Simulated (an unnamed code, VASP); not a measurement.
# Cross-check of B108N107 (V_N) between VASP and the unnamed code, part 2 of 2

One calculation is typed for both programs; each brings its own data sets. How far apart do they land? The cell is taken from a series of runs on this material, whose earlier steps may have relaxed, scaled, displaced or heated it; both programs get it as it stands.

VASP 6.6.1 and the unnamed code.

So far: The structure; the unnamed code: single point, LDA.

### 3. VASP: single point, LDA

Level of this step: LDA; plane waves and PAW (B, N) (VASP).

The same cell, functional (in two slightly different forms), mesh and smearing now go to VASP, with its own data sets.

Lines of VASP's logs that name or quote its potential files are left out.

Contents of INCAR:

```
SYSTEM = B108N107
PREC = Accurate
ENCUT = 520
EDIFF = 1E-06
NELM = 120
ISMEAR = -1
SIGMA = 0.01
LREAL = Auto
ALGO = Normal
GGA = PW92
NELECT = 858
NBANDS = 579
LORBIT = 11
LWAVE = .FALSE.
LCHARG = .FALSE.
ISIF = 2
LASPH = .TRUE.
GGA_COMPAT = .FALSE.
EFERMI = MIDGAP
```

Contents of POSCAR:

```
B108N107
1.0
   10.7416841745      0.0000000000      0.0000000000
    0.0000000000      0.0000000000    -10.7416841745
    0.0000000000     10.7416841745      0.0000000000
B N
108 107
Direct
    0.9993753761      0.0003225447      0.9998361444
    0.9992813233      0.1670188166      0.1663507004
[... 9 atom lines left out ...]
    0.1657204114      0.1665548775      0.6669368064
[... 6 atom lines left out ...]
    0.1660469612      0.3338422563      0.5000330655
    0.1658204051      0.5006787559      0.3328602971
[... 2 atom lines left out ...]
    0.1657439243      0.3331780858      0.8335597126
    0.1660591567      0.5000566318      0.6662534798
[... 17 atom lines left out ...]
    0.3329508479      0.1666545205      0.5000324397
[... 1 atom line left out ...]
    0.4998368726      0.1665654174      0.3327974045
[... 1 atom line left out ...]
    0.3324621437      0.1664436797      0.8337017323
[... 1 atom line left out ...]
    0.4993374905      0.1665651157      0.6664033068
[... 4 atom lines left out ...]
    0.3329507689      0.3338457369      0.3330977141
    0.3285236184      0.5045661374      0.4955700824
    0.5044775432      0.3285535857      0.4954782319
    0.4992019406      0.5001083256      0.3330895244
    0.3284383506      0.3285707735      0.6715600873
    0.3329852140      0.5000612942      0.8334444376
    0.4993458427      0.3337484191      0.8335709892
    0.5044583395      0.5045922976      0.6715064321
[... 4 atom lines left out ...]
    0.3323896358      0.6672459868      0.3328636244
[... 1 atom line left out ...]
    0.4991913558      0.6670091517      0.5000105619
[... 1 atom line left out ...]
    0.3329808679      0.6669887802      0.6662397514
[... 1 atom line left out ...]
    0.4998640843      0.6673109238      0.8335406476
[... 6 atom lines left out ...]
    0.6665987466      0.1664506984      0.4995243644
[... 10 atom lines left out ...]
    0.6664905713      0.3332102491      0.3327704872
    0.6663712895      0.5001070716      0.5000169076
[... 2 atom lines left out ...]
    0.6665051834      0.3337548720      0.6663915827
    0.6666059113      0.5006127424      0.8336664967
[... 10 atom lines left out ...]
    0.6664875076      0.6673397431      0.6669115366
[... 10 atom lines left out ...]
    0.2511577149      0.2509252650      0.5835734368
[... 8 atom lines left out ...]
    0.0834602722      0.4163401444      0.5837015123
[... 1 atom line left out ...]
    0.2509510038      0.4163736782      0.4179623422
    0.2509765472      0.5821144514      0.5836795573
[... 2 atom lines left out ...]
    0.2511879598      0.4164626702      0.7491530571
[... 17 atom lines left out ...]
    0.4167025939      0.0829885359      0.5837471242
    0.4165432481      0.2509265460      0.4182137311
[... 1 atom line left out ...]
    0.5820660193      0.2509686702      0.5835761495
[... 1 atom line left out ...]
    0.4165514438      0.2509593041      0.7491401524
[... 2 atom lines left out ...]
    0.4167042469      0.4163478230      0.2504604339
[... 3 atom lines left out ...]
    0.4166930930      0.5821184418      0.4179699849
    0.5821102504      0.4164983403      0.4182185635
    0.5821334733      0.5818763527      0.5835670011
    0.4167234197      0.4163178138      0.9170694979
    0.4165986498      0.5818629736      0.7491332023
    0.5821018649      0.4165229650      0.7491219010
[... 5 atom lines left out ...]
    0.4167116466      0.7495930442      0.5837152995
[... 23 atom lines left out ...]
    0.7500665543      0.4163355450      0.5837235996
[... 18 atom lines left out ...]
    0.9167560956      0.9163274071      0.9170207157
```

Contents of KPOINTS:

```
Automatic mesh
0
Gamma
1 1 1
0 0 0
```

PAW data sets: B and N (LDA family, release 64).

Launch:

```console
$ export OMP_NUM_THREADS=3
$ mpirun -np 1 vasp_gam
```

What it wrote:

```text
[banner, memory and clock lines left out]
running    1 mpi-ranks, on    1 nodes
[...]
Offloading initialized ...    1 GPUs detected
[...]
|                                                                             |
|               ----> ADVICE to this user running VASP <----                  |
|                                                                             |
|     You enforced a specific xc type in the INCAR file but a different       |
|     [... a line on the potential file left out ...]
|     I HOPE YOU KNOW WHAT YOU ARE DOING!                                     |
|                                                                             |

 LDA part: xc-table for (Slater(with rela. corr.)+PW92), standard interpolation
 POSCAR, INCAR and KPOINTS ok, starting setup
[...]
entering main loop
       N       E                     dE             d eps       ncg     rms          rms(c)
DAV:   1     0.666465142006E+04    0.66647E+04   -0.52848E+05  1158   0.155E+03
DAV:   2    -0.168847121615E+04   -0.83531E+04   -0.79456E+04  1473   0.385E+02
DAV:   3    -0.221200244316E+04   -0.52353E+03   -0.51939E+03  1452   0.976E+01
DAV:   4    -0.222049169213E+04   -0.84892E+01   -0.84602E+01  1412   0.130E+01
DAV:   5    -0.222061572897E+04   -0.12404E+00   -0.12389E+00  1428   0.142E+00BRMIX: very serious problems
 the old and the new charge density differ
 old charge density:   859.00000 new  858.00000
    0.691E+01
DAV:   6    -0.210853618094E+04    0.11208E+03   -0.32091E+02  1284   0.211E+01    0.322E+01
DAV:   7    -0.209638471372E+04    0.12151E+02   -0.15917E+01  1412   0.518E+00    0.189E+01
DAV:   8    -0.209296635548E+04    0.34184E+01   -0.65089E+00  1276   0.327E+00    0.206E+00
DAV:   9    -0.209286987847E+04    0.96477E-01   -0.33670E-01  1420   0.746E-01    0.105E+00
[...]
DAV:  13    -0.209286363382E+04   -0.58797E-05   -0.11938E-04  1444   0.169E-02    0.205E-02
DAV:  14    -0.209286363432E+04   -0.50095E-06   -0.24956E-05  1428   0.770E-03    0.710E-03
DAV:  15    -0.209286363460E+04   -0.28357E-06   -0.37986E-06   996   0.260E-03
   1 F= -.20928636E+04 E0= -.20928636E+04  d E =0.000000E+00
```

OUTCAR, selected parts (step 3):

```text
  FREE ENERGIE OF THE ION-ELECTRON SYSTEM (eV)
  ---------------------------------------------------
  free  energy   TOTEN  =     -2092.8636346012 eV

  energy  without entropy=    -2092.8636346012  energy(sigma->0) =    -2092.86363460
```

The run ends at a pressure of -1.46 GPa, with forces up to 0.40 eV/Å.

### 4. Side by side

Known differences besides the potentials themselves: the two LDA forms differ slightly; the cutoff is 820 eV in the unnamed code and 520 eV in VASP (PREC = Accurate, projectors in real space); VASP's log shows a relativistic correction to its local exchange, the unnamed code's none; the unnamed code's log warns that its cutoff lies below the recommended one. Total energies have different zeros and are not compared.

Compared:

```
              quantity  unnamed  VASP  difference
gap on the k mesh (eV)   4.163  4.145      +0.018
```

A gap on the mesh is an upper bound, since the band edges may lie between its points. The cell carries a charge of +1 e against a uniform background, so its pressure also hangs on how the neutralising background is counted, and in a defect's cell a gap may be the spacing between its levels.

### 5. Outcome

```yaml
difference_in_gap_on_the_k_mesh_single_point_lda: 0.018 eV
```

In words: The difference in gap on the k mesh is 0.018 eV (single point, LDA), within the 0.08 eV picked in this series as the mark of a large difference. How closely two codes agree says nothing of how well the functional describes the real material.

[Lines on the potential files, build, host, timing and source positions are cut from VASP's logs without a mark.]

[Logs are printed without paths, hosts, clocks, repeated set-up lines and the standing remarks that a program may print on its own settings, such as how far it seeks lower states.]

[Hosts, paths, dates, database ids (printed as entryN), source tags and the programs' standing remarks are cut or masked in the printed files.]

[VASP runs that did not converge can be left out without a line of their own.]
